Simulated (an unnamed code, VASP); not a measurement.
**Two plane-wave programs on W3C4**

INCAR

```
SYSTEM = W3C4
ALGO = Fast
DIPOL = 0.5 0.5 0.351
EDIFF = 1E-6
ENCUT = 520
GGA = PE
IDIPOL = 3
ISIF = 2
ISMEAR = 1
IVDW = 12
LASPH = .TRUE.
LCHARG = .FALSE.
LDIPOL = .TRUE.
LREAL = .FALSE.
LWAVE = .FALSE.
NBANDS = 38
NELM = 100
PREC = Accurate
SIGMA = 0.1
```

The input KPOINTS:

```
k-points
0
G
  15 15 1
  0 0 0
```

POSCAR

```
W3C4
1.0
    1.4602435473      2.5292160153      0.0000000000
   -2.9204870946      0.0000000000      0.0000000000
    0.0000000000      0.0000000000     28.5828597884
C W
4 3
Direct
    0.6666666667      0.3333333333      0.2099160142
    0.6666666667      0.3333333333      0.3013825742
    0.6666666667      0.3333333333      0.3996603842
    0.6666666667      0.3333333333      0.4972140473
    0.0000000000      0.0000000000      0.2482017344
    0.0000000000      0.0000000000      0.3498770085
    0.0000000000      0.0000000000      0.4492800595
```

Input for the unnamed code:

```yaml
crystal:
  lattice:
    - [1.4602435473, 2.5292160153, 0.0]
    - [-2.9204870946, 0.0, 0.0]
    - [0.0, 0.0, 28.5828597884]
  atoms:
    - { symbol: C, position: [0.6666666667, 0.3333333333, 0.2099160142] }
    - { symbol: W, position: [0.0, 0.0, 0.2482017344] }
    - { symbol: C, position: [0.6666666667, 0.3333333333, 0.3013825742] }
    - { symbol: W, position: [0.0, 0.0, 0.3498770085] }
    - { symbol: C, position: [0.6666666667, 0.3333333333, 0.3996603842] }
    - { symbol: W, position: [0.0, 0.0, 0.4492800595] }
    - { symbol: C, position: [0.6666666667, 0.3333333333, 0.4972140473] }
basis:
  ecutwfc: 420
kpoints:
  mp_grid: { grid: [15, 15, 1] }
hamiltonian:
  xc: pbe
  dispersion: d3bj
  pseudopotentials: { kind: paw, paw: { folder: soft_1 } }
scf:
  occupations: { method: methfessel_paxton, width: 0.1 }
  n_extra_bands: 10
  max_iter: 160
output:
  forces: true
  eigenvalues: true
  write_density: true
  write_potential: true
  elf: true
  volumetric_format: npy
efield:
  axis: 3
  dipole_correction: true
```

Alike in both runs: task single point; functional PBE; dispersion D3(BJ); k mesh 15 × 15 × 1; occupations methfessel-paxton of order 1, width 0.1 eV; no spin polarisation.

|  | VASP | unnamed code |
| --- | --- | --- |
| version | VASP 6.6.1 | unnamed code |
| potentials or method | VASP PAW PBE potentials, release 64 (C, W_sv) | scalar-relativistic, plane waves, PAW |
| plane-wave cutoff (eV) | 520 | 420 |
| valence electrons in the cell | 58 | 58 |

VASP gave:

- gap on the k mesh at the Fermi level (eV): none
- rms of the force components (eV/Å): 1.451

What did the unnamed code give for the same quantities?

gap on the k mesh at the Fermi level (eV): none; rms of the force components (eV/Å): 1.457.

A gap of «none» marks a metal or a gap that the smearing closes. The unnamed code warned: «xc_potential_rough_in_thin_density».

The runs have no spin-orbit coupling, so splittings on W are missing.

Run times:

- unnamed code: 5 s of wall time on 4 threads of an Intel Xeon 6975P-C (Granite Rapids), started by `dft run input.yaml --threads 4 --pin off --max-ram 10240MiB --backend cpu --events-out ev --progress --plain --runs-dir out`.

Each run was timed once on a shared host, so it is rough. A time includes anything else that the run computed. The unnamed code was a development build. These times show the scale of the cost.
